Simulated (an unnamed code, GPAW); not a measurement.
# Photoemission of Si(111) with OH on 25 % of the top atoms and H on the rest, oxygen in 3 back bonds

What would XPS and angle-resolved spectra of Si(111) with OH on 25 % of the top atoms and H on the rest, oxygen in 3 back bonds look like?

Program: the unnamed code and GPAW 26.7.0. Level of theory: DFT, PBE, plane-wave PAW, default files, scalar-relativistic, in the first sound run; inputs show where later runs differ. Results are calculated unless marked as measured.

### 1. The starting structure

The cell holds 36 atoms: 8 H, 4 O and 24 Si. Its edges and angles: a = 7.679 Å, b = 7.679 Å, c = 25.534 Å, α = 90.0°, β = 90.0°, γ = 60.0°. It derives from Si. How the cell was made: terminated face; group: OH; share of top atoms: 0.25; rest: H; oxygen in back bonds: 3; lower face: H. Regions: ad, 8 atoms (4 O and 4 H); L1, 4 atoms (4 Si); L2, 4 atoms (4 Si); L3, 4 atoms (4 Si); mid, 4 atoms (4 Si); rest, 12 atoms (8 Si and 4 H). Vacuum lies along c.

### 2. Relaxing the atoms

Levels and vacuum steps follow bond lengths, so the atoms are relaxed first. 12 atoms are held to stand for the bulk. A dipole correction cancels the field between unlike faces.

input.yaml reads:

```yaml
crystal:
  lattice:
    - [7.6791796437, 0.0, 0.0]
    - [3.8395898218, 6.6503646517, 0.0]
    - [0.0, 0.0, 25.5337769138]
  atoms:
    - { symbol: H, position: [0.114595574, 0.0, 0.725853327] }
    - { symbol: O, position: [0.0, 0.0, 0.710187802] }
    - { symbol: H, position: [0.5, 0.0, 0.661233039] }
    - { symbol: H, position: [0.0, 0.5, 0.661233039] }
    - { symbol: H, position: [0.5, 0.5, 0.661233039] }
    - { symbol: Si, position: [0.0, 0.0, 0.642826048] }
    - { symbol: O, position: [0.897870705, 0.20425859, 0.631395053] }
    - { symbol: O, position: [0.897870705, 0.897870705, 0.631395053] }
    - { symbol: O, position: [0.20425859, 0.897870705, 0.631395053] }
    - { symbol: Si, position: [0.5, 0.0, 0.607578619] }
    - { symbol: Si, position: [0.0, 0.5, 0.607578619] }
    - { symbol: Si, position: [0.5, 0.5, 0.607578619] }
    - { symbol: Si, position: [0.833333333, 0.333333333, 0.576883865] }
    - { symbol: Si, position: [0.333333333, 0.333333333, 0.576883865] }
    - { symbol: Si, position: [0.833333333, 0.833333333, 0.576883865] }
    - { symbol: Si, position: [0.333333333, 0.833333333, 0.576883865] }
    - { symbol: Si, position: [0.833333333, 0.333333333, 0.484799605] }
    - { symbol: Si, position: [0.333333333, 0.333333333, 0.484799605] }
    - { symbol: Si, position: [0.833333333, 0.833333333, 0.484799605] }
    - { symbol: Si, position: [0.333333333, 0.833333333, 0.484799605] }
    - { symbol: Si, position: [0.166666667, 0.166666667, 0.454104851] }
    - { symbol: Si, position: [0.666666667, 0.166666667, 0.454104851] }
    - { symbol: Si, position: [0.166666667, 0.666666667, 0.454104851] }
    - { symbol: Si, position: [0.666666667, 0.666666667, 0.454104851] }
    - { symbol: Si, position: [0.166666667, 0.166666667, 0.36202059] }
    - { symbol: Si, position: [0.666666667, 0.166666667, 0.36202059] }
    - { symbol: Si, position: [0.166666667, 0.666666667, 0.36202059] }
    - { symbol: Si, position: [0.666666667, 0.666666667, 0.36202059] }
    - { symbol: Si, position: [0.0, 0.0, 0.331325837] }
    - { symbol: Si, position: [0.5, 0.0, 0.331325837] }
    - { symbol: Si, position: [0.0, 0.5, 0.331325837] }
    - { symbol: Si, position: [0.5, 0.5, 0.331325837] }
    - { symbol: H, position: [0.0, 0.0, 0.274146673] }
    - { symbol: H, position: [0.5, 0.0, 0.274146673] }
    - { symbol: H, position: [0.0, 0.5, 0.274146673] }
    - { symbol: H, position: [0.5, 0.5, 0.274146673] }
kpoints:
  mp_grid: { grid: [3, 3, 1] }
scf:
  occupations: { method: fermi_dirac, width: 0.02 }
  n_extra_bands: 25
hamiltonian:
  xc: pbe
  pseudopotentials: { kind: paw }
output:
  forces: true
  write_potential: true
  volumetric_format: []
efield:
  axis: 3
  dipole_correction: true
relax:
  f_tol: 0.03
  max_steps: 70
  constraints: [{ sites: [24, 25, 26, 27, 28, 29, 30, 31, 32, 33, 34, 35] }]
```

Launch:

```sh
> dft run input.yaml --threads 8 --pin off --max-ram 24576MiB --backend cpu --events-out ev --progress --plain --runs-dir out
```

Numbers of over 12 decimals in the logs are rounded to 6 here.

The program printed:

```text
scf.n_extra_bands = 25 over 64 filled bands (N_el = 128.0): the run solves 89 bands
Engine: dft, aarch64-unknown-linux-gnu
Pseudopotentials: kind: paw
Pseudopotential: H, paw, valence charge 1, recommended cutoff 420 eV (normal), H.paw
Pseudopotential: O, paw, valence charge 6, recommended cutoff 420 eV (normal), O.paw
Pseudopotential: Si, paw, valence charge 4, recommended cutoff 420 eV (normal), Si.paw
Functional definition: PBE
  parameter kappa = 0.804
  parameter beta = 0.066725
  exchange = pbe_x(kappa = kappa, mu = beta*pi^2/3)
  correlation = pbe_c(beta = beta)
Crystal: 36 atoms, lattice volume = 1303.993 Å³
Basis set: ecut = 420 eV, 25435 PW (Γ), exchange–correlation on 108×108×360 points (8 copies of the dense FFT grid, shifted against one another)
Bands: 89, of which v1, the nominal top of the filled ones, is band 64 counted from 1 (63 counted from 0)
Symmetry: 1 space group operations
Space group: P1 (ITA 1), of the structure as read, at distance tolerance 1.1e-4 Å
k-points: 5 of 9 (time reversal used)
Non-local potential: H, projectors of the file, l = 0: 2, l = 1: 1
Non-local potential: O, projectors of the file, l = 0: 2, l = 1: 2, l = 2: 1
Non-local potential: Si, projectors of the file, l = 0: 2, l = 1: 2, l = 2: 2
PAW form: soft (Blöchl's): semilocal exchange-correlation on the pseudo side does not see the compensation charge
PAW one-centre angular grid: H, 110 points (default); XC on 64 Gauss nodes
PAW one-centre angular grid: O, 110 points (default); XC on 64 Gauss nodes
PAW one-centre angular grid: Si, 110 points (default); XC on 64 Gauss nodes
Initial density: superposition of atomic densities (neutral atoms: chi_scale 0, normalization atom), corrected by the library's trained network
Initial wavefunctions: pseudopotential atomic-orbital guess
Functional: x = pbe(κ = 0.804, μ = 0.219515), c = pbe(β = 0.066725)
SCF iter   1: F=—  HF=-17650.751503 eV  |F-HF|=—  |Δ(HF+E_count)|=         —  Δρ=3.32e-3  dr2=5.66e-1  ethr=1.77e-3  p=-0.263 e·Å  D=-3.64e-2 V/Å  ΔV_dip=0.93 eV  dr2_dipole=7.10e-3  V_vac-E_F(+/−)=4.87/3.94 eV  ⟨swp⟩=8.2  Hψ=2458  notcnv=0  defer=44
efield: sawtooth ramp at fractional position 0.9500 (placed from the atoms, in the widest stretch of the axis that holds none; the zero of the levels goes with the place), width 0.1000; the density the first Hamiltonian is built on has a dipole p = -0.263 e·Å; the dipole correction subtracts the counter field D = -3.64e-2 V/Å, which shifts the + side's vacuum level by +0.93 eV against the − side's; the planar-averaged density in the ramp window peaks in size at 3.9e-6 e/Å³
preconditioner: auto → Resta (q_TF=auto, 1.853 Å⁻¹)  ε∞=2.9  [insulator: Δε(μ)=0.981 eV  Ē_g=8.150 eV  σ=0.020 eV  W_gap=1.00  n_scr=134 (ndim 8)  ℏωp=11.3 eV  f_vac=0.530  D(μ)=0.00/eV (n_scr^D=0)  ε∞_Penn≈2.9  vacuum switching on, ρ_ref=4.8e-3 e/Å³]
SCF iter   2: F=—  HF=-17650.651996 eV  |F-HF|=—  |Δ(HF+E_count)|=   9.95e-2  Δρ=1.68e-3  dr2=5.58e-2  ethr=4.42e-4  p=-0.336 e·Å  D=-4.66e-2 V/Å  ΔV_dip=1.19 eV  dr2_dipole=9.63e-4  V_vac-E_F(+/−)=5.34/4.15 eV  ⟨swp⟩=3.4  Hψ=808  notcnv=0  defer=91
SCF iter   3: F=—  HF=-17650.647794 eV  |F-HF|=—  |Δ(HF+E_count)|=   4.20e-3  Δρ=7.96e-4  dr2=1.41e-2  ethr=4.36e-5  p=-0.325 e·Å  D=-4.51e-2 V/Å  ΔV_dip=1.15 eV  dr2_dipole=2.50e-3  V_vac-E_F(+/−)=5.35/4.20 eV  ⟨swp⟩=3.0  Hψ=727  notcnv=0  defer=91
SCF iter   4: F=—  HF=-17650.648063 eV  |F-HF|=—  |Δ(HF+E_count)|=   2.70e-4  Δρ=4.29e-4  dr2=1.21e-2  ethr=1.10e-5  p=-0.376 e·Å  D=-5.22e-2 V/Å  ΔV_dip=1.33 eV  dr2_dipole=4.03e-3  V_vac-E_F(+/−)=5.47/4.14 eV  ⟨swp⟩=2.4  Hψ=689  notcnv=0  defer=91
SCF iter   5: F=—  HF=-17650.646784 eV  |F-HF|=—  |Δ(HF+E_count)|=   1.28e-3  Δρ=1.33e-4  dr2=3.54e-4  ethr=9.43e-6  p=-0.357 e·Å  D=-4.96e-2 V/Å  ΔV_dip=1.27 eV  dr2_dipole=2.59e-5  V_vac-E_F(+/−)=5.48/4.21 eV  ⟨swp⟩=1.0  Hψ=515  notcnv=0  defer=91
SCF iter   6: F=—  HF=-17650.646870 eV  |F-HF|=—  |Δ(HF+E_count)|=   8.58e-5  Δρ=6.92e-5  dr2=6.80e-5  ethr=2.77e-7  p=-0.361 e·Å  D=-5.01e-2 V/Å  ΔV_dip=1.28 eV  dr2_dipole=5.91e-10  V_vac-E_F(+/−)=5.49/4.21 eV  ⟨swp⟩=2.0  Hψ=659  notcnv=0  defer=91
SCF iter   7: F=-17650.646891 eV  HF=-17650.646892 eV  |F-HF|=2.02e-7  |Δ(HF+E_count)|=   2.19e-5  Δρ=2.20e-5  dr2=7.72e-6  ethr=1.76e-8  p=-0.362 e·Å  D=-5.02e-2 V/Å  ΔV_dip=1.28 eV  dr2_dipole=1.87e-7  V_vac-E_F(+/−)=5.49/4.21 eV  ⟨swp⟩=13.0  Hψ=4367  notcnv=0
SCF 1 converged in 7 iterations: F = -17650.646891 eV  dr2 = 7.72e-6
  greatest PAW one-centre occupation: 0.890 electrons in one spin orbital (limit 2), on the O atom at site 6 (counted from 0), in its partial waves of l = 0
relax step   1: F+E_penalty+E_count = -17650.64689142 eV  Δ(F+E_penalty+E_count) = +0.000e0 eV  max|allowed force component| = 1.507e1 eV/Å  Δτ_max = 0.0000 Å  (7 SCF iters, dr2 threshold 2.25e-5 eV, accepted)
Initial density: handed on by an earlier stage of this run
Initial wavefunctions: those handed on with the density
iter 1 solved again at ethr=8.58e-4 eV; its pass at ethr=3.10e-3 eV (dr2=1.10e0 eV) is discarded
SCF iter   1: F=—  HF=-17655.232958 eV  |F-HF|=—  |Δ(HF+E_count)|=         —  Δρ=1.02e-2  dr2=1.14e0  ethr=8.58e-4  p=-0.362 e·Å  D=-5.02e-2 V/Å  ΔV_dip=1.28 eV  dr2_dipole=9.06e-3  V_vac-E_F(+/−)=5.46/4.18 eV  ⟨swp⟩=1.8  Hψ=1989  notcnv=0  defer=17
efield: sawtooth ramp at fractional position 0.9500 (handed on by an earlier solve), width 0.1000; the density the first Hamiltonian is built on has a dipole p = -0.362 e·Å; the dipole correction subtracts the counter field D = -5.02e-2 V/Å, which shifts the + side's vacuum level by +1.28 eV against the − side's; the planar-averaged density in the ramp window peaks in size at 2.6e-6 e/Å³
preconditioner: auto → Resta (q_TF=auto, 1.853 Å⁻¹)  ε∞=3.0  [insulator: Δε(μ)=1.155 eV  Ē_g=8.032 eV  σ=0.020 eV  W_gap=1.00  n_scr=134 (ndim 8)  ℏωp=11.3 eV  f_vac=0.527  D(μ)=0.00/eV (n_scr^D=0)  ε∞_Penn≈3.0  vacuum switching on, ρ_ref=4.7e-3 e/Å³]
SCF iter   2: F=—  HF=-17654.906039 eV  |F-HF|=—  |Δ(HF+E_count)|=   3.27e-1  Δρ=4.23e-3  dr2=1.73e-1  ethr=8.58e-4  p=-0.299 e·Å  D=-4.14e-2 V/Å  ΔV_dip=1.06 eV  dr2_dipole=1.09e-2  V_vac-E_F(+/−)=5.30/4.24 eV  ⟨swp⟩=3.0  Hψ=714  notcnv=0  defer=17
SCF iter   3: F=—  HF=-17654.886837 eV  |F-HF|=—  |Δ(HF+E_count)|=   1.92e-2  Δρ=1.88e-3  dr2=1.21e-1  ethr=1.35e-4  p=-0.403 e·Å  D=-5.60e-2 V/Å  ΔV_dip=1.43 eV  dr2_dipole=4.39e-2  V_vac-E_F(+/−)=5.54/4.11 eV  ⟨swp⟩=3.0  Hψ=899  notcnv=0  defer=90
[...]
SCF iter   7: F=-17657.708909 eV  HF=-17657.708909 eV  |F-HF|=3.93e-8  |Δ(HF+E_count)|=   1.56e-7  Δρ=1.69e-6  dr2=3.97e-8  ethr=7.81e-11  p=0.047 e·Å  D=6.56e-3 V/Å  ΔV_dip=-0.17 eV  dr2_dipole=5.97e-11  V_vac-E_F(+/−)=4.02/4.19 eV  ⟨swp⟩=10.0  Hψ=3132  notcnv=0
SCF 16 converged in 7 iterations: F = -17657.708909 eV  dr2 = 3.97e-8
relax step  16: F+E_penalty+E_count = -17657.70890885 eV  Δ(F+E_penalty+E_count) = -2.415e-3 eV  max|allowed force component| = 1.902e-2 eV/Å  Δτ_max = 0.0377 Å  (7 SCF iters, accepted)
NSCF: frozen V_eff on 5 k-points
the band table was solved once a step of the walk had ended and its energy, with any forces and stress, was formed, with the checks that follow a solve (2938 applications of the Hamiltonian). They found nothing against the state; the energy, forces and stress were not computed again (output.eigenvalues in the input reference)
WARN: The output density's exchange-correlation potential varies sharply where the density is thin. Do not read a vacuum level from v_tot or v_xc, or from such a field of the output density. On a cell that repeats whose density bears no net charge and no dipole along the vacuum's axis use v_es (v_loc + v_h of the components); under efield.dipole_correction with no amplitude use v_es + v_field, which holds any externa [...]
SCF converged after 7 iterations
Free energy (F): -17657.708909 eV
Harris-Foulkes:  -17657.708909 eV  (|F-HF|=3.93e-8)
Internal energy: -17657.708909 eV  (E = F + TS)
E sigma→0 (E₀):  -17657.708909 eV
Fermi energy:    0.191878 eV
Dipole field:    D = 0.006568 V/Å  (p = 0.047331 e·Å, saw-weighted, corrected)
Work function:   Φ+ = 4.0237 eV   Φ− = 4.1914 eV
Levels:          The Fermi level and band energies are counted from a zero that moves with the ramp; work functions are not
--- Per-component energies (eV) ---
  E_band       = -814.498787
  E_kinetic    = 1801.081195
  E_local      = -43501.501022  (includes V_loc(G=0)·N_el)
  E_nonlocal   = 828.286228
  E_hartree    = 20932.008144
  E_xc         = -1694.108336
  E_vxc        = -1594.200262  (∫ρ·V_xc dr)
  E_paw        = -12947.529697  (= ΣΔE_a)
  E_vpaw       = -212.086095  (= ΣTr[D̂ρ^β])
  E_aug_tail   = 0.000276  (compensation charges beyond the density's cutoff)
  E_efield     = 0.000155  (sawtooth field / dipole correction)
  E_vefield    = -0.081141  (∫n·V_field dr)
  E_ewald      = 16924.054148
  E_smearing   = -0.000000  (= −TS)
  E_closure    = 0.000000  (closes the sum)
  Σ components = -17657.708909   (vs F -17657.708909, Δ=0.00e0)
--- Forces (eV/Å), atoms counted from 1 ---
  atom   1  H     -0.00463083     0.01229079    -0.01170206
  atom   2  O     -0.00933631    -0.00941862     0.00215662
  atom   3  H      0.00472961    -0.00312141     0.00800665
  atom   4  H     -0.00313799     0.00157645    -0.00369742
  atom   5  H      0.00056939    -0.00580264    -0.00669834
  atom   6  Si     0.01317940     0.00195663    -0.01352632
  atom   7  O      0.00413109     0.00187736     0.00709083
  atom   8  O     -0.00556409     0.01256923     0.01267380
  atom   9  O      0.00705820    -0.01902494    -0.00027894
  atom  10  Si    -0.01327663    -0.00495422    -0.00698645
  atom  11  Si     0.00267128     0.00702063    -0.00718785
  atom  12  Si    -0.00328788     0.00961864    -0.00137344
  atom  13  Si    -0.00329206    -0.00821789     0.01282818
  atom  14  Si     0.00101896     0.00423473     0.00274178
  atom  15  Si     0.01901964    -0.00636588     0.00899278
  atom  16  Si    -0.00926013     0.01207896     0.00683236
  atom  17  Si    -0.00319269     0.01448499    -0.00489857
  atom  18  Si     0.00201925     0.00191776     0.00246337
  atom  19  Si    -0.01088033    -0.01244087    -0.00919556
  atom  20  Si     0.00944075    -0.00747490    -0.00203465
  atom  21  Si     0.00220861    -0.00494654     0.00222006
  atom  22  Si    -0.00065560     0.00317284     0.00082218
  atom  23  Si    -0.00273165     0.00156387    -0.00115254
  atom  24  Si     0.00163207     0.00235947    -0.00063865
  atom  25  Si     0.03435630    -0.14724242    -0.17404879
  atom  26  Si     0.09496657     0.06459415    -0.16152607
  atom  27  Si    -0.15388791     0.04382634    -0.15491034
  atom  28  Si     0.02688602     0.03413993     0.17940593
  atom  29  Si     0.00091221     0.00273338     0.80926814
  atom  30  Si    -0.05461645     0.03592724     0.85297863
  atom  31  Si     0.06362472     0.03107257     0.86571513
  atom  32  Si    -0.01173334    -0.06862517     0.89323539
  atom  33  H      0.00022797    -0.00141037    -0.78025200
  atom  34  H      0.03820266    -0.01730192    -0.77772037
  atom  35  H     -0.03878256    -0.02688483    -0.77646847
  atom  36  H      0.00142459     0.04415466    -0.77323611
  max |Σ_I F_I| component: 1.01e-4 eV/Å
--- Band table (eV; the first three rows and the last of 5) ---
  k-point 0: bands = [... 60 lower, -0.8797, -0.8552, -0.4102, -0.4031, 0.7763, 0.9701, 0.9882, 1.0656, ... 21 higher]
  k-point 1: bands = [... 60 lower, -1.3713, -1.3112, -1.1078, -0.7679, 1.0131, 1.3689, 1.6142, 1.7757, ... 21 higher]
  k-point 2: bands = [... 60 lower, -1.3880, -1.3038, -1.1041, -0.7723, 1.0234, 1.3727, 1.6254, 1.7985, ... 21 higher]
  k-point 4: bands = [... 60 lower, -1.6842, -1.3530, -1.3192, -1.1740, 1.6959, 1.8404, 2.0252, 2.2304, ... 21 higher]
--- Relaxed structure (16 steps of the walk, 16 accepted, 0 SCFs on fresh bases) ---
  F+E_penalty+E_count = -17657.70890885 eV   max|allowed force component| = 1.902e-2 eV/Å
  atoms:
    - { symbol: H, position: [0.119435, -0.014245, 0.727370] }
    - { symbol: O, position: [0.000264856, 0.00510096, 0.709303] }
    - { symbol: H, position: [0.455731, 0.00137187, 0.665019] }
    - { symbol: H, position: [0.0044564, 0.528344, 0.665445] }
    - { symbol: H, position: [0.539178, 0.458895, 0.665106] }
    - { symbol: Si, position: [0.00507573, -0.00304901, 0.645579] }
    - { symbol: O, position: [1.037206, 0.167752, 0.616815] }
    - { symbol: O, position: [0.794466, 1.026394, 0.623326] }
    - { symbol: O, position: [0.179619, 0.787881, 0.620167] }
    - { symbol: Si, position: [0.447514, 0.00151332, 0.606057] }
    - { symbol: Si, position: [0.00587473, 0.544897, 0.606756] }
    - { symbol: Si, position: [0.551881, 0.441628, 0.606387] }
    - { symbol: Si, position: [0.867462, 0.354572, 0.577882] }
    - { symbol: Si, position: [0.334633, 0.330523, 0.575735] }
    - { symbol: Si, position: [0.779023, 0.864548, 0.580518] }
    - { symbol: Si, position: [0.360110, 0.771833, 0.578497] }
    - { symbol: Si, position: [0.846069, 0.330295, 0.485699] }
    - { symbol: Si, position: [0.333567, 0.332779, 0.484075] }
    - { symbol: Si, position: [0.824818, 0.847376, 0.487390] }
    - { symbol: Si, position: [0.329524, 0.823172, 0.486220] }
    - { symbol: Si, position: [0.175232, 0.157357, 0.453946] }
    - { symbol: Si, position: [0.667340, 0.174668, 0.453996] }
    - { symbol: Si, position: [0.157535, 0.666767, 0.454029] }
    - { symbol: Si, position: [0.666994, 0.668057, 0.455969] }
    - { symbol: Si, position: [0.166666667, 0.166666667, 0.362021] }
    - { symbol: Si, position: [0.666667, 0.166666667, 0.362021] }
    - { symbol: Si, position: [0.166667, 0.666666667, 0.362021] }
    - { symbol: Si, position: [0.666667, 0.666666667, 0.362021] }
    - { symbol: Si, position: [0.0, 0.0, 0.331326] }
    - { symbol: Si, position: [0.500000, 0.0, 0.331326] }
    - { symbol: Si, position: [-2.7755575615628914e-17, 0.5, 0.331326] }
    - { symbol: Si, position: [0.500000, 0.5, 0.331326] }
    - { symbol: H, position: [0.0, 0.0, 0.274147] }
    - { symbol: H, position: [0.500000, 0.0, 0.274147] }
    - { symbol: H, position: [-2.7755575615628914e-17, 0.5, 0.274147] }
    - { symbol: H, position: [0.500000, 0.5, 0.274147] }
```

Run time: 2.6 min. Hardware: 8 threads of Arm Neoverse V1, shared host; peak memory 2.9 GiB.

Step by step:

| step | energy less that of the first step (eV) | largest force component (eV/Å) |
| --- | --- | --- |
| 1 | 0.0000 | 15.0711 |
| 2 | -4.2230 | 9.3857 |
| 3 | -5.6635 | 4.3544 |
| 4 | -5.9575 | 0.7609 |
| 5 | -5.9682 | 0.7201 |
| 6 | -5.9859 | 0.3976 |
| 7 | -5.9993 | 0.1276 |
| 8 | -6.0645 | 0.8805 |
| 9 | -6.1952 | 1.2669 |
| 10 | -6.4220 | 1.3920 |
| 11 | -6.6822 | 1.0687 |
| 12 | -6.9135 | 0.8500 |
| 13 | -7.0285 | 0.2946 |
| 14 | -7.0467 | 0.2184 |
| 15 | -7.0596 | 0.0708 |
| 16 | -7.0620 | 0.0190 |

The atoms that moved most (Å):

| atom | dx | dy | dz | length |
| --- | --- | --- | --- | --- |
| O7 | 0.930 | -0.243 | -0.372 | 1.031 |
| O9 | -0.612 | -0.731 | -0.287 | 0.996 |
| O8 | -0.301 | 0.855 | -0.206 | 0.929 |
| Si12 | 0.174 | -0.388 | -0.030 | 0.427 |
| Si16 | -0.031 | -0.409 | 0.041 | 0.412 |
| Si10 | -0.397 | 0.010 | -0.039 | 0.399 |
| Si15 | -0.297 | 0.208 | 0.093 | 0.374 |
| Si13 | 0.344 | 0.141 | 0.025 | 0.372 |

Numbers from this step:

```
free energy                                                         : -17657.7089 eV
Fermi energy                                                        : 0.1919 eV
symmetry operations                                                 : 1
gap on the k-mesh                                                   : 1.179 eV
ionisation potential, upper face                                    : 4.619 eV
upper vacuum level less the lowest empty level (Kohn–Sham affinity) : 3.439 eV
ionisation potential, lower face                                    : 4.787 eV
```

The relaxation ends 196 meV an atom lower, with a largest force component of 0.019 eV/Å on the free atoms.

(Continued in part 2 of 4.)

[Logs are printed without paths, hosts, clocks, repeated set-up lines and the standing remarks that a program may print on its own settings, such as how far it seeks lower states.]

[Hosts, paths, dates, database ids (printed as entryN), source tags and the programs' standing remarks are cut or masked in the printed files.]

[Maps of the electrostatic potential energy from the unnamed code leave out the sawtooth potential of an applied field or a dipole correction, so their vacuum need not be flat; work functions include it.]
